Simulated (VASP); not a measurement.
# Settings for SnO: electron localisation function

SnO, P4/nmm (no. 129), 4 atoms in the cell. R2SCAN, electron localisation function; PAW potentials Sn_d, O (PBE set). VASP 6.6.1.

Wanted: ELF at bond middles within 0.01 by Fourier interpolation.

POSCAR:
```
SnO
1.0
    3.8136952200      0.0000000000      0.0000000000
    0.0000000000      3.8136952200      0.0000000000
    0.0000000000      0.0000000000      4.8869133000
Sn O
2 2
Direct
    0.5000000000      0.0000000000      0.7646261400
    0.0000000000      0.5000000000      0.2353738600
    0.0000000000      0.0000000000      0.0000000000
    0.5000000000      0.5000000000      0.0000000000
```

The series start from Cutoff ENCUT (eV): 500; k mesh: 6 × 6 × 5; PREC: Accurate; SCF threshold EDIFF (eV): 1e-6. Each series keeps the choices made before it, and each single choice may use up half of a tolerance.

## Cutoff ENCUT (eV)

| Cutoff ENCUT (eV) | ELF at bond middles, largest deviation (by Fourier interpolation) | SCF iterations | Time (s) |
|---|---|---|---|
| 300 | 0.022 | 20 | 19 |
| 400 | 0.006 | 18 | 21 |
| 500 | 0.003 | 21 | 36 |
| 700 (reference) | 0.000 | 20 | 53 |

Chosen: 500, the loosest value from which every tighter one stays within half of the tolerance.

## k mesh

| k mesh | ELF at bond middles, largest deviation (by Fourier interpolation) | SCF iterations | Time (s) |
|---|---|---|---|
| 3 × 3 × 2 | 0.000 | 21 | 9.8 |
| 4 × 4 × 3 | 0.000 | 21 | 14 |
| 6 × 6 × 5 | 0.000 | 21 | 36 |
| 7 × 7 × 6 | 0.000 | 21 | 35 |
| 10 × 10 × 8 (reference) | 0.000 | 21 | 84 |

Chosen: 3 × 3 × 2.

## PREC

| PREC | ELF at bond middles, largest deviation (by Fourier interpolation) | SCF iterations | Time (s) |
|---|---|---|---|
| Normal | 0.000 | 20 | 8.0 |
| Accurate (reference) | 0.000 | 21 | 9.8 |

Chosen: Normal.

## SCF threshold EDIFF (eV)

| SCF threshold EDIFF (eV) | ELF at bond middles, largest deviation (by Fourier interpolation) | SCF iterations | Time (s) |
|---|---|---|---|
| 0.001 | 0.000 | 14 | 5.5 |
| 0.0001 | 0.000 | 15 | 5.9 |
| 1e-6 (reference) | 0.000 | 20 | 8.0 |

Chosen: 0.001.

## All choices together

| Input | ELF at bond middles, largest deviation (by Fourier interpolation) | Time (s) |
|---|---|---|
| program defaults, k points 0.5 per Å apart (naive) | 0.006 | 6.0 |
| chosen settings | 0.004 | 5.5 |
| reference settings throughout | 0.000 | 160 |

The tolerance is met.

Values of the reference run: ELF at bond middles: 0.2498 by Fourier interpolation.

## The input

INCAR:
```
ALGO = Normal ; EDIFF = 0.001
ENCUT = 500 ; ISMEAR = 0
LASPH = T ; LCHARG = F
LELF = T ; LMIXTAU = T
LREAL = F ; LWAVE = F
METAGGA = R2SCAN ; NBANDS = 28
NELM = 120 ; NPAR = 1
PREC = Normal ; SIGMA = 0.02
```

KPOINTS:
```
Automatic mesh
0
Gamma
  3 3 2
  0 0 0
```

Commands:
```
cat potpaw_PBE.64/Sn_d/POTCAR potpaw_PBE.64/O/POTCAR > POTCAR
mpirun -np 4 vasp_std > vasp.out
```

The naive input happens to agree within the tolerance here, in 6.0 s.

The chosen input took VASP 6.6.1 5.5 s on 4 cores (Intel Xeon 6975P-C (Granite Rapids)), a shared host.

## An input that fails: ELF asked with k-point parallelism

VASP's message: ELF: KPAR>1 not implemented, sorry.

Changes against the starting input:
```
+ KPAR = 2
```
